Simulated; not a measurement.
Geometry optimisation: input, command and trajectory.

```yaml
crystal:
  lattice:
    - [3.7285710138, 0.0, 0.0]
    - [-1.8642855069, 3.2290372178, 0.0]
    - [0.0, 0.0, 5.8010508413]
  atoms:
    - { symbol: Ta, position: [0.0, 0.0, 0.0] }
    - { symbol: Ta, position: [0.3333333333, 0.6666666667, 0.645] }
    - { symbol: Ta, position: [0.6666666667, 0.3333333333, 0.355] }
    - { symbol: Be, position: [0.3333333333, 0.6666666667, 0.245] }
    - { symbol: Be, position: [0.6666666667, 0.3333333333, 0.755] }
basis:
  ecutwfc: 420
kpoints:
  mp_grid: { grid: [6, 6, 4] }
hamiltonian:
  xc: pbe
scf:
  occupations: { method: gaussian, width: 0.1 }
  lower_state_search: "off"
output:
  forces: true
  stress: true
  eigenvalues: true
relax:
  adjacent_minimum: "off"
  f_tol: 0.04
  max_steps: 70
  cell: { stress_tol: 0.4 }
```

```bash
dft run input.yaml --threads 1 --pin off --max-ram 2560MiB --backend cpu --events-out ev --progress --plain --runs-dir out
```

All numbers below come from DFT PBE, scalar-relativistic, plane waves, PAW.

Of 10 frames 10 are shown, positions in Å and forces in eV/Å; the SCF threshold varies from step to step. Steps run on the plane waves of an earlier cell, with a Pulay correction in the pressure. The basis is chosen afresh for the last frame, the zero of the energies, and at times for earlier ones too; energy and pressure step there, also at an unchanged geometry. The mark taken_back stands on steps that the optimiser undid.

```xyz
5
Lattice="3.7286 0.0000 0.0000 -1.8643 3.2290 0.0000 0.0000 0.0000 5.8011" Properties=species:S:1:pos:R:3:forces:R:3 pbc="T T T" step=1 free_energy_over_end_meV_per_atom=347.29 pressure_GPa=21.65
Ta    0.0000    0.0000    0.0000    0.0000    0.0000    0.0000
Ta    0.0000    2.1527    3.7417    0.0000    0.0000    1.9578
Ta    1.8643    1.0763    2.0594    0.0000    0.0000   -1.9578
Be    0.0000    2.1527    1.4213    0.0000    0.0000   -3.5310
Be    1.8643    1.0763    4.3798    0.0000    0.0000    3.5310
5
Lattice="3.8572 0.0000 0.0000 -1.9286 3.3404 0.0000 0.0000 0.0000 5.9056" Properties=species:S:1:pos:R:3:forces:R:3 pbc="T T T" step=2 free_energy_over_end_meV_per_atom=81.02 pressure_GPa=1.00
Ta    0.0000    0.0000    0.0000    0.0000    0.0000    0.0000
Ta    0.0000    2.2269    3.9008    0.0000    0.0000   -0.7633
Ta    1.9286    1.1135    2.0048    0.0000    0.0000    0.7633
Be    0.0000    2.2269    1.2485    0.0000    0.0000   -1.1904
Be    1.9286    1.1135    4.6571    0.0000    0.0000    1.1904
5
Lattice="3.8695 0.0000 0.0000 -1.9347 3.3510 0.0000 0.0000 0.0000 5.8619" Properties=species:S:1:pos:R:3:forces:R:3 pbc="T T T" step=3 free_energy_over_end_meV_per_atom=31.84 pressure_GPa=-0.46
Ta    0.0000    0.0000    0.0000    0.0000    0.0000    0.0000
Ta    0.0000    2.2340    3.8455    0.0000    0.0000   -0.2893
Ta    1.9347    1.1170    2.0164    0.0000    0.0000    0.2893
Be    0.0000    2.2340    1.1161    0.0000    0.0000   -0.5209
Be    1.9347    1.1170    4.7458    0.0000    0.0000    0.5209
5
Lattice="3.8976 0.0000 0.0000 -1.9488 3.3754 0.0000 0.0000 0.0000 5.7014" Properties=species:S:1:pos:R:3:forces:R:3 pbc="T T T" step=4 free_energy_over_end_meV_per_atom=14.84 pressure_GPa=1.08
Ta    0.0000    0.0000    0.0000    0.0000    0.0000    0.0000
Ta    0.0000    2.2503    3.7337    0.0000    0.0000   -0.0773
Ta    1.9488    1.1251    1.9678    0.0000    0.0000    0.0773
Be    0.0000    2.2503    0.9764    0.0000    0.0000    0.0271
Be    1.9488    1.1251    4.7250    0.0000    0.0000   -0.0271
5
Lattice="3.9354 0.0000 0.0000 -1.9677 3.4082 0.0000 0.0000 0.0000 5.6158" Properties=species:S:1:pos:R:3:forces:R:3 pbc="T T T" step=5 free_energy_over_end_meV_per_atom=11.49 pressure_GPa=0.47
Ta    0.0000    0.0000    0.0000    0.0000    0.0000    0.0000
Ta    0.0000    2.2721    3.6791    0.0000    0.0000   -0.0938
Ta    1.9677    1.1361    1.9367    0.0000    0.0000    0.0938
Be    0.0000    2.2721    0.9484    0.0000    0.0000    0.0975
Be    1.9677    1.1361    4.6673    0.0000    0.0000   -0.0975
5
Lattice="4.0524 0.0000 0.0000 -2.0262 3.5095 0.0000 0.0000 0.0000 5.3327" Properties=species:S:1:pos:R:3:forces:R:3 pbc="T T T" step=6 free_energy_over_end_meV_per_atom=3.61 pressure_GPa=-0.35
Ta    0.0000    0.0000    0.0000    0.0000    0.0000    0.0000
Ta    0.0000    2.3396    3.4962    0.0000    0.0000   -0.1409
Ta    2.0262    1.1698    1.8365    0.0000    0.0000    0.1409
Be    0.0000    2.3396    0.8900    0.0000    0.0000    0.0718
Be    2.0262    1.1698    4.4427    0.0000    0.0000   -0.0718
5
Lattice="4.0749 0.0000 0.0000 -2.0374 3.5290 0.0000 0.0000 0.0000 5.2553" Properties=species:S:1:pos:R:3:forces:R:3 pbc="T T T" step=7 free_energy_over_end_meV_per_atom=2.48 pressure_GPa=0.26
Ta    0.0000    0.0000    0.0000    0.0000    0.0000    0.0000
Ta    0.0000    2.3526    3.4326    0.0000    0.0000    0.1440
Ta    2.0374    1.1763    1.8227    0.0000    0.0000   -0.1440
Be    0.0000    2.3526    0.8783    0.0000    0.0000   -0.0258
Be    2.0374    1.1763    4.3769    0.0000    0.0000    0.0258
5
Lattice="4.1614 0.0000 0.0000 -2.0807 3.6039 0.0000 0.0000 0.0000 5.0095" Properties=species:S:1:pos:R:3:forces:R:3 pbc="T T T" step=8 free_energy_over_end_meV_per_atom=3.83 pressure_GPa=1.43 taken_back
Ta    0.0000    0.0000    0.0000    0.0000    0.0000    0.0000
Ta    0.0000    2.4026    3.2719    0.0000    0.0000    0.2021
Ta    2.0807    1.2013    1.7375    0.0000    0.0000   -0.2021
Be    0.0000    2.4026    0.8214    0.0000    0.0000   -0.0104
Be    2.0807    1.2013    4.1881    0.0000    0.0000    0.0104
5
Lattice="4.1116 0.0000 0.0000 -2.0558 3.5607 0.0000 0.0000 0.0000 5.1763" Properties=species:S:1:pos:R:3:forces:R:3 pbc="T T T" step=9 free_energy_over_end_meV_per_atom=1.38 pressure_GPa=-0.09
Ta    0.0000    0.0000    0.0000    0.0000    0.0000    0.0000
Ta    0.0000    2.3738    3.3890    0.0000    0.0000    0.0065
Ta    2.0558    1.1869    1.7873    0.0000    0.0000   -0.0065
Be    0.0000    2.3738    0.8601    0.0000    0.0000    0.0269
Be    2.0558    1.1869    4.3162    0.0000    0.0000   -0.0269
5
Lattice="4.1116 0.0000 0.0000 -2.0558 3.5607 0.0000 0.0000 0.0000 5.1763" Properties=species:S:1:pos:R:3:forces:R:3 pbc="T T T" step=10 free_energy_over_end_meV_per_atom=0.00 pressure_GPa=-0.04
Ta    0.0000    0.0000    0.0000    0.0000    0.0000    0.0000
Ta    0.0000    2.3738    3.3890    0.0000    0.0000    0.0062
Ta    2.0558    1.1869    1.7873    0.0000    0.0000   -0.0062
Be    0.0000    2.3738    0.8601    0.0000    0.0000    0.0272
Be    2.0558    1.1869    4.3162    0.0000    0.0000   -0.0272
```

The start puts this composition into another compound's structure type, which needn't suit it. At the end the space group is P-3m1 (tolerance 0.05 Å).

Time: 30 s on 1 thread of Arm Neoverse V1, on a shared host, peak memory 0.35 GiB.

The k mesh is coarse. Spin–orbit coupling is left out, which can shift energies with elements as heavy as these.